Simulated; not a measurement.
input.yaml

```yaml
crystal:
  lattice:
    - [0.0, 1.7096966125, 1.7096966125]
    - [1.7096966125, 0.0, 1.7096966125]
    - [1.7096966125, 1.7096966125, 0.0]
  atoms:
    - { symbol: Fe, position: [0.0, 0.0, 0.0] }
hamiltonian:
  xc: lda
  pseudopotentials:
    kind: paw
    paw:
      Fe: "pseudopotentials/Fe.paw"
basis:
  ecutwfc: 420
  fft_grid_basis: typed
kpoints:
  mp_grid: { grid: [18, 18, 18], shift: [0, 0, 0] }
magnetization:
  spin_polarized: false
scf:
  occupations: { method: fermi_dirac, width: 0.1 }
  lower_state_search: "off"
output:
  stress: true
```

and its output:

```
Warning: the record states the generating functional pbe (its physics header spells it `PBE`), which answers neither for hamiltonian.xc's functional nor for the lda family's — results may be inconsistent (PPs are generated against a specific XC)
Engine: dft, aarch64-unknown-linux-gnu
Pseudopotentials: kind: paw
Pseudopotential: Fe, paw, valence charge 16, recommended cutoff 420 eV (normal) 
Functional definition: SPW92
  exchange = slater_x
  correlation = pw_c
Crystal: 1 atoms, lattice volume = 9.995 Å³
Basis set: ecut = 420 eV, 181 PW (Γ)
Bands: 12, of which v1, the nominal top of the filled ones, is band 8 counted from 1 (7 counted from 0)
Symmetry: 48 space group operations
Space group: Fm-3m (ITA 225), of the structure as read, at distance tolerance 2.2e-5 Å
k-points: 195 of 5832
Non-local potential: Fe, projectors of the file, l = 0: 3, l = 1: 2, l = 2: 3, l = 3: 1
PAW form: soft (Blöchl's): semilocal exchange-correlation on the pseudo side does not see the compensation charge
PAW frozen core: Fe, regenerated for the run's functional, and the local potential with it (the file was generated under x = pbe(κ = 0.804, μ = 0.2195149727645171), c = pbe(β = 0.06672455060314922))
PAW one-centre angular grid: Fe, 590 points (default); XC on 64 Gauss nodes
Initial density: superposition of atomic densities (neutral atoms: chi_scale 0, normalization atom), corrected by the library's trained network
Initial wavefunctions: pseudopotential atomic-orbital guess
Functional: x = slater, c = lda
SCF iter   1: F=—  HF=-4420.028214 eV  |F-HF|=—  |Δ(HF+E_count)|=         —  Δρ=2.08e-2  dr2=2.05e-2  ethr=1.77e-3  ⟨swp⟩=4.9  Hψ=12229  notcnv=0
SCF iter   2: F=—  HF=-4420.023564 eV  |F-HF|=—  |Δ(HF+E_count)|=   4.65e-3  Δρ=3.25e-3  dr2=2.57e-4  ethr=1.28e-4  ⟨swp⟩=2.1  Hψ=4568  notcnv=0
SCF iter   3: F=—  HF=-4420.023705 eV  |F-HF|=—  |Δ(HF+E_count)|=   1.42e-4  Δρ=1.12e-3  dr2=3.02e-5  ethr=1.61e-6  ⟨swp⟩=2.1  Hψ=3374  notcnv=0
SCF iter   4: F=—  HF=-4420.023741 eV  |F-HF|=—  |Δ(HF+E_count)|=   3.59e-5  Δρ=5.82e-5  dr2=1.70e-7  ethr=1.89e-7  ⟨swp⟩=2.2  Hψ=3740  notcnv=0
iter 5 did not close the SCF: its close was put off for the readings that it lacked (scf_convergence_deferred on its scf_iter line)
SCF iter   5: F=-4420.023741 eV  HF=-4420.023741 eV  |F-HF|=2.40e-10  |Δ(HF+E_count)|=   5.90e-8  Δρ=8.49e-6  dr2=3.17e-9  ethr=1.06e-9  ⟨swp⟩=2.4  Hψ=3466  notcnv=0
SCF iter   6: F=-4420.023741 eV  HF=-4420.023741 eV  |F-HF|=1.64e-11  |Δ(HF+E_count)|=  4.07e-10  Δρ=1.63e-6  dr2=1.03e-10  ethr=1.98e-11  ⟨swp⟩=2.4  Hψ=7184  notcnv=0
SCF 1 converged in 6 iterations: F = -4420.023741 eV  dr2 = 1.03e-10
SCF converged after 6 iterations
Free energy (F): -4420.023741 eV
Harris-Foulkes:  -4420.023741 eV  (|F-HF|=1.64e-11)
Internal energy: -4419.969894 eV  (E = F + TS)
E sigma→0 (E₀):  -4419.996817 eV
Entropy (-TS):   -0.053848 eV (-53.848 meV/atom)
Fermi energy:    21.119418 eV
--- Per-component energies (eV) ---
  E_band       = -171.720169
  E_kinetic    = 356.284624
  E_local      = -1904.865064  (includes V_loc(G=0)·N_el)
  E_nonlocal   = 217.556931
  E_hartree    = 804.200406
  E_xc         = -119.123001
  E_vxc        = -154.196352  (∫ρ·V_xc dr)
  E_paw        = -1303.049542  (= ΣΔE_a)
  E_vpaw       = -294.901755  (= ΣTr[D̂ρ^β])
  E_aug_tail   = 0.001202  (compensation charges beyond the density's cutoff)
  E_ewald      = -2471.376985
  E_core_change = 0.401536  (= ΣΔE_core)
  E_smearing   = -0.053848  (= −TS)
  E_closure    = -0.000000  (closes the sum)
  Σ components = -4420.023741   (vs F -4420.023741, Δ=0.00e0)
--- Stress (GPa, compression-positive) ---
      -12.184189       0.000000       0.000000
       -0.000000     -12.184189       0.000000
        0.000000       0.000000     -12.184189
  P = ⅓ Tr σ = -12.1842 GPa (-121.842 kbar)
```

Cost: the run behind this took 0.76 s of wall time on 2 threads of Arm Neoverse V2. The host was shared, so the time is rough. The program was a development build.
